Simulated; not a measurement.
# Free carriers and the phonons of GaN (P6_3mc)

Aim: how far do free carriers move the optical modes of GaN (P6_3mc)?

Main program and level: unnamed code; DFT LDA, scalar-relativistic, plane waves, PAW; PAW set soft_1.

The database entry behind the starting cell differs from later determinations by our own check (about 0.3 % short, ideal inner coordinate), so it need not match the best structure at ambient conditions.

## 1. Set-up

The structure is hexagonal, space group P6_3mc (No. 186). Conventional cell: a = 3.180 Å, b = 3.180 Å, c = 5.166 Å, α = 90.00°, β = 90.00°, γ = 120.00°. Nearest to N lie 4 Ga at 1.94 to 1.95 Å. Nearest to Ga lie 4 N at 1.94 to 1.95 Å. Farther neighbours and most contacts between anions are not listed.

## 2. Relaxation

Harmonic phonons are second derivatives at a point where the forces vanish, and they are wanted at zero stress, so atoms and cell are relaxed first.

input.yaml

```yaml
crystal:
  lattice:
    - [3.18, 0.0, 0.0]
    - [-1.59, 2.753960784, 0.0]
    - [0.0, 0.0, 5.166]
  atoms:
    - { symbol: "N", position: [0.33333333, 0.66666667, 0.375] }
    - { symbol: "N", position: [0.66666667, 0.33333333, 0.875] }
    - { symbol: Ga, position: [0.33333333, 0.66666667, 0.0] }
    - { symbol: Ga, position: [0.66666667, 0.33333333, 0.5] }
kpoints:
  mp_grid: { grid: [12, 12, 6] }
hamiltonian:
  xc: lda
  pseudopotentials: { kind: paw, paw: { folder: soft_1 }, xc_functional: pbe }
scf:
  occupations: { method: gaussian, width: 0.02 }
output:
  forces: true
  stress: true
  eigenvalues: true
  write_density: true
  write_potential: true
  elf: true
  volumetric_format: npy
relax:
  adjacent_minimum: "off"
  f_tol: 0.005
  max_steps: 80
  cell: { stress_tol: 0.05 }
```

Launch:

```sh
dft run input.yaml --threads 4 --pin off --max-ram 16384MiB --backend cpu --events-out ev --progress --plain --runs-dir out
```

Numbers of over 12 decimals in the logs are rounded to 6 here.

The log of the run:

```text
Engine: dft, aarch64-unknown-linux-gnu
Pseudopotentials: kind: paw
Pseudopotential: N, paw, valence charge 5, recommended cutoff 420 eV (normal), soft_1/N.paw
Pseudopotential: Ga, paw, valence charge 13, recommended cutoff 420 eV (normal), soft_1/Ga.paw
Functional definition: SPW92
  exchange = slater_x
  correlation = pw_c
Crystal: 4 atoms, lattice volume = 45.242 Å³
Basis set: ecut = 420 eV, 881 PW (Γ)
Bands: 22, of which v1, the nominal top of the filled ones, is band 18 counted from 1 (17 counted from 0)
Symmetry: 12 space group operations
Space group: P63mc (ITA 186), of the structure as read, at distance tolerance 3.6e-5 Å
k-points: 76 of 864 (time reversal used)
Non-local potential: N, projectors of the file, l = 0: 2, l = 1: 2, l = 2: 1
Non-local potential: Ga, projectors of the file, l = 0: 2, l = 1: 2, l = 2: 3, l = 3: 1
PAW form: soft (Blöchl's): semilocal exchange-correlation on the pseudo side does not see the compensation charge
PAW frozen core: N, regenerated for the run's functional, and the local potential with it (the file was generated under x = pbe(κ = 0.804, μ = 0.219515), c = pbe(β = 0.066725))
PAW frozen core: Ga, regenerated for the run's functional, and the local potential with it (the file was generated under x = pbe(κ = 0.804, μ = 0.219515), c = pbe(β = 0.066725))
PAW one-centre angular grid: N, 110 points (default); XC on 64 Gauss nodes
PAW one-centre angular grid: Ga, 590 points (default); XC on 64 Gauss nodes
Initial density: superposition of atomic densities (chi_scale 0.1, normalization cell, long waves kept (reshape's long-wave potential 0.00 eV rms))
Initial wavefunctions: pseudopotential atomic-orbital guess
Functional: x = slater, c = lda
SCF iter   1: F=—  HF=-8165.426054 eV  |F-HF|=—  |Δ(HF+E_count)|=         —  Δρ=1.04e-1  dr2=4.28e0  ethr=3.10e-3  ⟨swp⟩=4.8  Hψ=6801  notcnv=0
preconditioner: auto → Resta (q_TF=auto, 2.626 Å⁻¹)  ε∞=4.8  [insulator: Δε(μ)=2.819 eV  Ē_g=16.905 eV  σ=0.020 eV  W_gap=1.00  n_scr=22 (ndim 8)  ℏωp=33.1 eV  f_vac=0.000  D(μ)=0.00/eV (n_scr^D=0)  ε∞_Penn≈4.8]
SCF iter   2: F=—  HF=-8164.339999 eV  |F-HF|=—  |Δ(HF+E_count)|=    1.09e0  Δρ=4.45e-2  dr2=4.90e-1  ethr=3.10e-3  ⟨swp⟩=2.1  Hψ=3414  notcnv=0
SCF iter   3: F=—  HF=-8164.215907 eV  |F-HF|=—  |Δ(HF+E_count)|=   1.24e-1  Δρ=1.68e-2  dr2=9.81e-2  ethr=1.36e-3  ⟨swp⟩=2.0  Hψ=1992  notcnv=0
SCF iter   4: F=—  HF=-8164.182981 eV  |F-HF|=—  |Δ(HF+E_count)|=   3.29e-2  Δρ=2.76e-3  dr2=4.25e-3  ethr=2.72e-4  ⟨swp⟩=3.0  Hψ=3318  notcnv=0
SCF iter   5: F=—  HF=-8164.181309 eV  |F-HF|=—  |Δ(HF+E_count)|=   1.67e-3  Δρ=2.44e-3  dr2=1.47e-3  ethr=1.18e-5  ⟨swp⟩=2.0  Hψ=3334  notcnv=0
SCF iter   6: F=—  HF=-8164.181532 eV  |F-HF|=—  |Δ(HF+E_count)|=   2.23e-4  Δρ=6.82e-4  dr2=1.51e-4  ethr=4.08e-6  ⟨swp⟩=2.2  Hψ=2619  notcnv=0
SCF iter   7: F=—  HF=-8164.181536 eV  |F-HF|=—  |Δ(HF+E_count)|=   3.46e-6  Δρ=1.14e-4  dr2=6.07e-6  ethr=4.19e-7  ⟨swp⟩=2.4  Hψ=2827  notcnv=0
SCF iter   8: F=—  HF=-8164.181534 eV  |F-HF|=—  |Δ(HF+E_count)|=   1.45e-6  Δρ=1.36e-5  dr2=7.22e-8  ethr=2.78e-10  ⟨swp⟩=6.1  Hψ=11112  notcnv=0
SCF iter   9: F=-8164.181534 eV  HF=-8164.181534 eV  |F-HF|=6.73e-11  |Δ(HF+E_count)|=   3.35e-8  Δρ=1.50e-6  dr2=8.90e-10  ethr=2.00e-10  ⟨swp⟩=4.5  Hψ=9275  notcnv=0
SCF 1 converged in 9 iterations: F = -8164.181534 eV  dr2 = 8.90e-10
  greatest PAW one-centre occupation: 0.996 electrons in one spin orbital (limit 2), on the Ga atom at site 3 (counted from 0), in its partial waves of l = 2
relax step   1: F+E_penalty+E_count = -8164.18153433 eV  Δ(F+E_penalty+E_count) = +0.000e0 eV  max|allowed force component| = 1.258e-1 eV/Å  Δτ_max = 0.0000 Å  P = -4.473 GPa  Ω = 45.242 Å³  (9 SCF iters, dr2 threshold 1.00e-7 eV, accepted)
Crystal: 4 atoms, lattice volume = 44.617 Å³
Basis set: ecut = 420 eV, 869 PW (Γ)
Initial density: handed on by an earlier stage of this run
Initial wavefunctions: those handed on with the density
iter 1 solved again at ethr=9.52e-6 eV; its pass at ethr=3.10e-3 eV (dr2=3.43e-3 eV) is discarded
SCF iter   1: F=—  HF=-8164.197383 eV  |F-HF|=—  |Δ(HF+E_count)|=         —  Δρ=2.80e-3  dr2=3.72e-3  ethr=9.52e-6  ⟨swp⟩=2.2  Hψ=8491  notcnv=0
preconditioner: auto → Resta (q_TF=auto, 2.632 Å⁻¹)  ε∞=5.0  [insulator: Δε(μ)=2.088 eV  Ē_g=16.673 eV  σ=0.020 eV  W_gap=1.00  n_scr=22 (ndim 8)  ℏωp=33.4 eV  f_vac=0.005  D(μ)=0.00/eV (n_scr^D=0)  ε∞_Penn≈5.0]
SCF iter   2: F=—  HF=-8164.196331 eV  |F-HF|=—  |Δ(HF+E_count)|=   1.05e-3  Δρ=6.25e-4  dr2=1.74e-4  ethr=9.52e-6  ⟨swp⟩=2.0  Hψ=2417  notcnv=0
SCF iter   3: F=—  HF=-8164.196297 eV  |F-HF|=—  |Δ(HF+E_count)|=   3.42e-5  Δρ=3.42e-4  dr2=5.04e-5  ethr=4.84e-7  ⟨swp⟩=1.0  Hψ=1672  notcnv=0
SCF iter   4: F=—  HF=-8164.196287 eV  |F-HF|=—  |Δ(HF+E_count)|=   1.04e-5  Δρ=4.93e-5  dr2=1.08e-6  ethr=1.40e-7  ⟨swp⟩=2.3  Hψ=3064  notcnv=0
SCF iter   5: F=-8164.196286 eV  HF=-8164.196286 eV  |F-HF|=9.45e-8  |Δ(HF+E_count)|=   4.56e-7  Δρ=3.98e-5  dr2=3.48e-7  ethr=1.11e-9  ⟨swp⟩=9.0  Hψ=14230  notcnv=0
SCF 2 converged in 5 iterations: F = -8164.196286 eV  dr2 = 3.48e-7
relax step   2: F+E_penalty+E_count = -8164.19628615 eV  Δ(F+E_penalty+E_count) = -1.475e-2 eV  max|allowed force component| = 9.265e-2 eV/Å  Δτ_max = 0.0002 Å  P = -1.823 GPa  Ω = 44.617 Å³  energy of the carried Pulay correction = +1.463e-3 eV  (5 SCF iters, dr2 threshold 4.00e-7 eV, accepted)
Crystal: 4 atoms, lattice volume = 44.186 Å³
Basis set: ecut = 420 eV, 845 PW (Γ)
iter 1 solved again at ethr=5.02e-6 eV; its pass at ethr=3.10e-3 eV (dr2=1.81e-3 eV) is discarded
SCF iter   1: F=—  HF=-8164.200772 eV  |F-HF|=—  |Δ(HF+E_count)|=         —  Δρ=2.05e-3  dr2=1.94e-3  ethr=5.02e-6  ⟨swp⟩=2.2  Hψ=8403  notcnv=0
preconditioner: auto → Resta (q_TF=auto, 2.637 Å⁻¹)  ε∞=5.0  [insulator: Δε(μ)=2.149 eV  Ē_g=16.742 eV  σ=0.020 eV  W_gap=1.00  n_scr=22 (ndim 8)  ℏωp=33.5 eV  f_vac=0.005  D(μ)=0.00/eV (n_scr^D=0)  ε∞_Penn≈5.0]
SCF iter   2: F=—  HF=-8164.200219 eV  |F-HF|=—  |Δ(HF+E_count)|=   5.53e-4  Δρ=4.91e-4  dr2=1.02e-4  ethr=5.02e-6  ⟨swp⟩=2.0  Hψ=2419  notcnv=0
SCF iter   3: F=—  HF=-8164.200199 eV  |F-HF|=—  |Δ(HF+E_count)|=   1.92e-5  Δρ=2.56e-4  dr2=2.73e-5  ethr=2.83e-7  ⟨swp⟩=1.3  Hψ=2089  notcnv=0
SCF iter   4: F=—  HF=-8164.200195 eV  |F-HF|=—  |Δ(HF+E_count)|=   4.42e-6  Δρ=5.00e-5  dr2=1.04e-6  ethr=7.58e-8  ⟨swp⟩=2.3  Hψ=3065  notcnv=0
SCF iter   5: F=-8164.200194 eV  HF=-8164.200194 eV  |F-HF|=5.82e-8  |Δ(HF+E_count)|=   7.36e-7  Δρ=3.24e-5  dr2=2.59e-7  ethr=1.11e-9  ⟨swp⟩=9.0  Hψ=14187  notcnv=0
SCF 3 converged in 5 iterations: F = -8164.200194 eV  dr2 = 2.59e-7
relax step   3: F+E_penalty+E_count = -8164.20019422 eV  Δ(F+E_penalty+E_count) = -3.908e-3 eV  max|allowed force component| = 3.441e-2 eV/Å  Δτ_max = 0.0019 Å  P = +0.135 GPa  Ω = 44.186 Å³  energy of the carried Pulay correction = +2.485e-3 eV  (5 SCF iters, dr2 threshold 4.00e-7 eV, accepted)
[...]
relax step   4: F+E_penalty+E_count = -8164.20023456 eV  Δ(F+E_penalty+E_count) = -4.034e-5 eV  max|allowed force component| = 1.763e-2 eV/Å  Δτ_max = 0.0007 Å  P = +0.057 GPa  Ω = 44.203 Å³  energy of the carried Pulay correction = +2.443e-3 eV  (3 SCF iters, dr2 threshold 2.25e-7 eV, accepted)
[...]
relax step   5: F+E_penalty+E_count = -8164.20023220 eV  Δ(F+E_penalty+E_count) = +2.358e-6 eV  max|allowed force component| = 2.567e-4 eV/Å  Δτ_max = 0.0008 Å  P = -0.001 GPa  Ω = 44.216 Å³  energy of the carried Pulay correction = +2.413e-3 eV  (4 SCF iters, dr2 threshold 4.05e-8 eV, accepted)
[...]
relax step   6: F+E_penalty+E_count = -8164.19805627 eV  Δ(F+E_penalty+E_count) = +2.176e-3 eV  max|allowed force component| = 2.204e-4 eV/Å  Δτ_max = 0.0000 Å  P = -0.074 GPa  Ω = 44.216 Å³  stress off target by 7.86e-2 GPa  SCF on the basis re-selected at this cell (its energy is not comparable with the rows above)  (6 SCF iters)
[...]
relax step   7: F+E_penalty+E_count = -8164.19809793 eV  Δ(F+E_penalty+E_count) = -4.166e-5 eV  max|allowed force component| = 2.182e-5 eV/Å  Δτ_max = 0.0000 Å  P = -0.001 GPa  Ω = 44.200 Å³  energy of the carried Pulay correction = +3.788e-5 eV  (4 SCF iters, dr2 threshold 1.54e-8 eV, accepted)
iter 1 solved again at ethr=1.68e-8 eV; its pass at ethr=3.10e-3 eV (dr2=6.06e-6 eV) is discarded
SCF iter   1: F=—  HF=-8164.198048 eV  |F-HF|=—  |Δ(HF+E_count)|=         —  Δρ=2.82e-6  dr2=1.26e-9  ethr=1.68e-8  ⟨swp⟩=3.0  Hψ=12143  notcnv=0
preconditioner: auto → Resta (q_TF=auto, 2.637 Å⁻¹)  ε∞=5.0  [insulator: Δε(μ)=2.134 eV  Ē_g=16.735 eV  σ=0.020 eV  W_gap=1.00  n_scr=22 (ndim 8)  ℏωp=33.5 eV  f_vac=0.006  D(μ)=0.00/eV (n_scr^D=0)  ε∞_Penn≈5.0]
SCF iter   2: F=—  HF=-8164.198047 eV  |F-HF|=—  |Δ(HF+E_count)|=   7.66e-7  Δρ=1.95e-6  dr2=6.48e-10  ethr=3.49e-12  ⟨swp⟩=2.1  Hψ=3091  notcnv=0
SCF iter   3: F=—  HF=-8164.198047 eV  |F-HF|=—  |Δ(HF+E_count)|=  3.18e-11  Δρ=9.80e-7  dr2=1.65e-10  ethr=1.80e-12  ⟨swp⟩=2.1  Hψ=2496  notcnv=0
SCF iter   4: F=-8164.198047 eV  HF=-8164.198047 eV  |F-HF|=7.28e-12  |Δ(HF+E_count)|=  4.73e-11  Δρ=4.30e-7  dr2=3.00e-11  ethr=1.00e-12  ⟨swp⟩=4.0  Hψ=7339  notcnv=0
SCF 8 converged in 4 iterations: F = -8164.198047 eV  dr2 = 3.00e-11
relax step   8: F+E_penalty+E_count = -8164.19804674 eV  Δ(F+E_penalty+E_count) = +5.120e-5 eV  max|allowed force component| = 1.989e-5 eV/Å  Δτ_max = 0.0000 Å  P = -0.002 GPa  Ω = 44.200 Å³  stress off target by 2.63e-3 GPa  SCF on the basis re-selected at this cell (its energy is not comparable with the rows above)  (4 SCF iters)
basis re-selected at this cell: Δ(F+E_penalty+E_count) = +5.120e-5 eV, ΔP = -0.001 GPa vs the last step (what re-selecting the basis moved, of the pressure what is left beyond the Pulay correction that the steps carried, after the strain that the cell walked since its last selection, with what the two solves' SCF thresholds leave and, on support functions, any second-order correction that the steps lacked; it is no m [...]
SCF converged after 4 iterations
Free energy (F): -8164.198047 eV
Harris-Foulkes:  -8164.198047 eV  (|F-HF|=7.28e-12)
Internal energy: -8164.198047 eV  (E = F + TS)
E sigma→0 (E₀):  -8164.198047 eV
Fermi energy:    10.895018 eV
--- Per-component energies (eV) ---
  E_band       = -9.233498
  E_kinetic    = 483.747217
  E_local      = -2787.192130  (includes V_loc(G=0)·N_el)
  E_nonlocal   = -103.463403
  E_hartree    = 1770.399797
  E_xc         = -243.693827
  E_vxc        = -262.890757  (∫ρ·V_xc dr)
  E_paw        = -4078.923738  (= ΣΔE_a)
  E_vpaw       = -880.235390  (= ΣTr[D̂ρ^β])
  E_aug_tail   = 0.001302  (compensation charges beyond the density's cutoff)
  E_ewald      = -3208.690316
  E_core_change = 3.617051  (= ΣΔE_core)
  E_smearing   = -0.000000  (= −TS)
  E_closure    = 0.000000  (closes the sum)
  Σ components = -8164.198047   (vs F -8164.198047, Δ=0.00e0)
--- Forces (eV/Å), atoms counted from 1 ---
  atom   1  N     -0.00000000     0.00000000     0.00001889
  atom   2  N      0.00000000    -0.00000000     0.00001889
  atom   3  Ga    -0.00000000     0.00000000    -0.00002089
  atom   4  Ga    -0.00000000     0.00000000    -0.00002089
  max |Σ_I F_I| component: 3.99e-6 eV/Å
--- Stress (GPa, compression-positive) ---
       -0.002626       0.000000      -0.000000
        0.000000      -0.002626       0.000000
       -0.000000       0.000000       0.000550
  P = ⅓ Tr σ = -0.0016 GPa (-0.016 kbar)
--- Band table (eV; the first three rows and the last of 76) ---
  k-point 0: bands = [... 14 lower, 8.7434, 9.7748, 9.8278, 9.8278, 11.9621, 14.2038, 19.0454, 19.7429]
  k-point 1: bands = [... 14 lower, 8.8127, 8.9829, 9.7516, 9.7516, 12.6105, 14.2604, 18.8514, 19.7757]
  k-point 2: bands = [... 14 lower, 9.0042, 9.0042, 9.5466, 9.5466, 13.5878, 14.3578, 18.4439, 18.8542]
  k-point 75: bands = [... 14 lower, 5.4096, 5.4096, 8.2630, 8.2630, 16.3163, 16.3163, 17.0845, 17.0845]
--- Relaxed structure (6 steps of the walk, 6 accepted, 2 SCFs on fresh bases) ---
  F+E_penalty+E_count = -8164.19804674 eV   max|allowed force component| = 1.989e-5 eV/Å   (the final SCF, on the basis selected at the relaxed cell)
  cell:  # Å, volume = 44.2004 Å³
    - [3.151650, 5.245849897567032e-19, -5.842758397918556e-18]
    - [-1.575825, 2.729409, 2.92137919895928e-18]
    - [-9.491726378564902e-18, 0, 5.138303]
  atoms:
    - { symbol: N, position: [0.333333, 0.666667, 0.375699] }
    - { symbol: N, position: [0.666667, 0.333333, 0.875699] }
    - { symbol: Ga, position: [0.333333, 0.666667, -0.000699071] }
    - { symbol: Ga, position: [0.666667, 0.333333, 0.499301] }
```

It took 17 s on 4 threads of Arm Neoverse V2, shared host; peak memory 0.41 GiB; 66 s of CPU time.

Relaxation path:

```csv
step,energy less that of the first step (eV),largest force component (eV/Å),pressure (GPa),volume (Å³)
1,0.0000,0.1258,-4.47,45.24
2,-0.0148,0.0926,-1.82,44.62
3,-0.0187,0.0344,0.13,44.19
4,-0.0187,0.0176,0.06,44.20
5,-0.0187,0.0003,0.00,44.22
6*,-0.0165,0.0002,-0.07,44.22
7,-0.0166,0.0000,0.00,44.20
8*,-0.0165,0.0000,0.00,44.20
```

Relaxation steps marked * repeat the geometry before them on a plane-wave basis chosen anew for their cell, so energy and pressure can jump there.

The run keeps the 12 symmetry operations that it works with, so distortions that break them were not tested.

```csv
"conventional cell, symmetrised",before,after,change
a (Å),3.180,3.152,-0.9 %
b (Å),3.180,3.152,-0.9 %
c (Å),5.166,5.138,-0.5 %
volume (Å³/atom),11.31,11.05,-2.3 %
```

Final coordinates:

```
N Ga
1.0
     3.15165    0.00000    0.00000
    -1.57582    2.72941    0.00000
     0.00000    0.00000    5.13830
N Ga
2 2
Direct
  0.33333 0.66667 0.37570
  0.66667 0.33333 0.87570
  0.33333 0.66667 0.99930
  0.66667 0.33333 0.49930
```

This step gave:

```
pressure          : -0.001567 GPa
gap on the k-mesh : 2.134 eV
volume per atom   : 11.05 Å³
```

Valence density in the ac plane at fractional y = 0.333, with atoms of N and Ga within 0.2 Å of it. It is the smooth field of the valence electrons, not physical close to the nuclei.

Ten steps, logarithmic in the rise over the least value, from '_' (0 e/Å³) to '@' (44 e/Å³):
```
..............::::----==----::..
....____......::--========--::..
..________....::--==========::..
..__________..::--========--::..
____________....::--======--::..
______________..::--------::....
______________....::::::::....__
________________....::::......__
________________......::......__
______________....::----::::..__
______________..::==****++--....
____________..::==**%%@@##++::..
..________....::==##@@@@%%++::..
..............::==##%%@@##++::..
................::==****++--::..
..................::------::....
..............................__
____......______________________
________________________________
________________________________
________________________________
________________________________
________________________________
________________________________
____......____................__
..................::::::::::....
```
Columns run along a (3.2 Å), rows up along c (5.1 Å). Atoms in or near the plane, at fractional coordinates: N at (0.67, 0.88), Ga at (0.67, 0.50).

Electrostatic potential energy in the ac plane at fractional y = 0.333, with atoms of N and Ga within 0.2 Å of it. With pseudopotentials it is smooth inside the atoms' cores, unlike the true potential.

Values in eV, 22 rows by 16 columns, each cell a mean:
```
  6   3   2   2   3   5   7   7  -5 -19 -27 -28 -23 -10   4   8
  8   6   4   4   5   7   8   2 -16 -31 -33 -33 -33 -22  -3   8
 10   9   8   8   9   9  10   1 -18 -33 -33 -33 -33 -25  -5   9
 11  12  11  11  11  11  11   5 -12 -27 -33 -33 -30 -18   1  11
 13  13  12  12  13  13  12  10   1 -12 -20 -21 -15  -3   8  12
 13  13  13  13  13  13  12  11   9   5   1   0   3   8  11  12
 12  13  13  13  13  12  11   9   6   3   2   2   3   5   8  11
 11  12  13  13  12  11   9   4   1   3   6   6   4   1   2   7
  8  11  12  13  12  10   4   0   5  17  27  29  21   9   1   2
  6  11  12  12  11   8   1   2  17  36  40  40  37  24   5   0
  5  10  12  12  11   7   0   5  24  41  41  41  41  32  10   0
  6  10  11  11  11   8   1   3  19  38  40  41  39  26   7   0
  8  10  11  11  10   9   4   0   7  21  32  33  25  11   1   2
 10  11  11  11  11  10   8   3   1   4   8   9   5   1   2   7
 12  12  12  12  12  12  11   8   5   2   1   1   2   4   7  10
 13  13  13  13  13  13  12  11  10   9   7   7   8  10  11  12
 13  13  13  13  13  13  13  13  12  12  11  11  12  12  12  13
 12  12  11  11  11  12  12  13  13  13  13  13  13  13  13  12
 10   9   8   8   9  10  11  12  13  13  13  13  13  13  12  12
  8   6   4   4   5   7  10  11  12  13  13  13  13  13  12  11
  6   3   2   2   3   5   8  10  11  11  11  11  11  12  11   9
  5   2   1   1   2   4   7   9   8   3  -3  -4   0   7  10   9
```
Columns run along a (3.2 Å; values clipped at the 3rd and 97th percentile), rows up along c (5.1 Å). Atoms in or near the plane, at fractional coordinates: N at (0.67, 0.88), Ga at (0.67, 0.50).

ELF in the ac plane at fractional y = 0.333, with atoms of N and Ga within 0.2 Å of it. It is the smooth field of the valence electrons, not physical close to the nuclei.

Ten even steps from '_' (0.00) to '@' (0.82):
```
==::::::::--**%%@@@@%%%%@@@@@@##
++::::::::==##@@@@##==--**@@@@%%
++--::::::==%%@@@@++..__==%%@@%%
**--....::++%%@@@@**::..++%%@@%%
++::....::==##@@@@%%##**%%@@@@%%
==::......--**%%@@@@@@@@@@@@%%**
--..____..::==**%%@@@@@@@@%%##++
..________..::==++++****++++==--
....______..::::::----------::::
............::::::::....::::::::
::::::::::::::::..________..::::
::--====----::::..__________::::
--==++**++----::..__..::____..::
==**####**++--::..__________::--
++########**--::..________..::--
++########**==--::::......::::--
**########**==--::::::::::::::==
++**####**++==--::::::::::::::--
==++****++==--::............::--
--========--::....________......
..::----::::....______________..
..::::::::......____________....
..::::::::......::::::::::::....
::::::::::::::--==++++++++==--::
::::::::::::--++##%%%%%%%%##**==
--::::::::--==##@@@@@@@@@@@@%%++
```
Columns run along a (3.2 Å), rows up along c (5.1 Å). Atoms in or near the plane, at fractional coordinates: N at (0.67, 0.88), Ga at (0.67, 0.50).

In this step the volume went from 11.31 to 11.05 Å³/atom.

[end of part 1 of 3]

[Logs are printed without paths, hosts, clocks, repeated set-up lines and the standing remarks that a program may print on its own settings, such as how far it seeks lower states.]

[Hosts, paths, dates, database ids (printed as entryN), source tags and the programs' standing remarks are cut or masked in the printed files.]
